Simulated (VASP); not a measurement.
# Settings for BH₃: relaxation of the atoms

BH₃, molecule in box, 4 atoms in the cell. PBE, relaxation of the atoms; PAW potentials B, H (PBE set). VASP 6.6.1.

Wanted: energy within 1 meV/atom; two shortest distances of each atom within 0.01 Å.

POSCAR:
```
BH3
1.0
   11.0000000000      0.0000000000      0.0000000000
    0.0000000000     11.0000000000      0.0000000000
    0.0000000000      0.0000000000     11.0000000000
B H
1 3
Direct
    0.4920670000      0.5214370000      0.5046910000
    0.5697100000      0.5580370000      0.5575940000
    0.4601350000      0.4147670000      0.5092790000
    0.4300790000      0.5855320000      0.4495260000
```

The series start from Force threshold EDIFFG (eV/Å): -0.02; Electronic threshold EDIFF (eV): 1e-6; Relaxation method: conjugate gradient, POTIM 0.5; Mixing and least electronic steps: default. Each series keeps the choices made before it, and each single choice may use up half of a tolerance.

## Force threshold EDIFFG (eV/Å)

| Force threshold EDIFFG (eV/Å) | Energy less reference (meV/atom) | Two shortest distances of each atom, largest deviation (Å) |
|---|---|---|
| -0.1 | 0.2 | 0.005 |
| -0.05 | 0.0 | 0.001 |
| -0.03 | 0.0 | 0.001 |
| -0.02 | 0.0 | 0.000 |
| -0.01 | 0.0 | 0.000 |
| -0.005 | 0.0 | 0.000 |
| -0.002 (reference) | 0.0 | 0.000 |

Chosen: -0.05, the loosest value from which every tighter one stays within half of the tolerance.

The chosen run and the next tighter one took the same steps, so the threshold itself isn't tested here.

## Electronic threshold EDIFF (eV)

| Electronic threshold EDIFF (eV) | Energy less reference (meV/atom) | Two shortest distances of each atom, largest deviation (Å) |
|---|---|---|
| 0.001 | 0.0 | 0.000 |
| 0.0001 | 0.0 | 0.000 |
| 1e-5 | 0.0 | 0.000 |
| 1e-6 | 0.0 | 0.000 |
| 1e-7 (reference) | 0.0 | 0.000 |

Chosen: 0.001.

## Relaxation method

| Relaxation method | Energy less reference (meV/atom) | Two shortest distances of each atom, largest deviation (Å) |
|---|---|---|
| conjugate gradient, POTIM 0.5 | 0.0 | 0.000 |
| conjugate gradient, POTIM 0.2 | 0.0 | 0.002 |
| conjugate gradient, POTIM 1.0 | 0.0 | 0.001 |
| quasi-Newton, POTIM 0.5 | 0.1 | 0.002 |
| quasi-Newton, POTIM 0.3, 10 steps kept | 0.0 | 0.001 |
| quasi-Newton, POTIM 0.5, at least 5 electronic steps | 0.1 | 0.004 |
| damped dynamics, POTIM 0.2, SMASS 0.4 | 0.0 | 0.002 |
| damped dynamics, POTIM 0.4, SMASS 0.8 | no result | no result |
| velocity quench, POTIM 0.1 | 0.1 | 0.004 |

Chosen: quasi-Newton, POTIM 0.3, 10 steps kept; it ran faster than the first row here, though the host's load varied.

## Mixing and least electronic steps

| Mixing and least electronic steps | Energy less reference (meV/atom) | Two shortest distances of each atom, largest deviation (Å) | SCF iterations | Time (s) |
|---|---|---|---|---|
| default | 0.0 | 0.000 | 31 | 10 |
| MAXMIX 40 | 0.0 | 0.000 | 31 | 7.7 |
| NELMIN 4 | 0.1 | 0.004 | 34 | 7.6 |
| NELMIN 4, MAXMIX 40 | 0.1 | 0.005 | 35 | 8.0 |
| ALGO Fast | 0.1 | 0.004 | 28 | 6.8 |

Chosen: default; ALGO Fast would be accurate enough too and is faster here.

## All choices together

| Input | Energy less reference (meV/atom) | Two shortest distances of each atom, largest deviation (Å) | Time (s) |
|---|---|---|---|
| program defaults (naive) | 0.1 | 0.003 | 16 |
| chosen settings | 0.0 | 0.000 | 10 |
| reference settings throughout | 0.0 | 0.000 | 35 |

The tolerance is met.

Values of the reference run: Two shortest distances of each atom: 1.2, 1.2, 1.2, 1.2, 1.2, 2.078, 2.078, 2.078 A.

## The input

INCAR:
```
PREC = Normal ; ENCUT = 350
EDIFF = 0.001 ; ISMEAR = 0
SIGMA = 0.01 ; ISYM = 0
LREAL = False ; LASPH = True
NELM = 100 ; ALGO = Normal
LWAVE = False ; LCHARG = False
IBRION = 1 ; NSW = 150
ISIF = 2 ; EDIFFG = -0.05
POTIM = 0.3 ; KPAR = 1
NFREE = 10
```

KPOINTS:
```
k-points
0
Gamma
  1 1 1
```

Commands:
```
cat potpaw_PBE.64/B/POTCAR potpaw_PBE.64/H/POTCAR > POTCAR
mpirun -np 4 vasp_gam > vasp.out
```

The naive input happens to agree within the tolerance here, in 16 s.

The chosen input took VASP 6.6.1 10 s on 4 cores (AMD EPYC 9R45 (Zen 5)), a shared host.

## An input that fails: ionic step far too long

What the run shows: internal error in: us.F  at line: 1398 internal ERROR SETYLM_AUG: 97 -64 53 9 96 3 -65 If you are not a developer, you should not encounter this problem. Please submit a bug report.

Changes against the starting input:
```
- NELM = 100
- IBRION = 2
- NSW = 150
- POTIM = 0.5
+ NELM = 60
+ IBRION = 3
+ NSW = 30
+ POTIM = 5.0
+ SMASS = 0.4
```
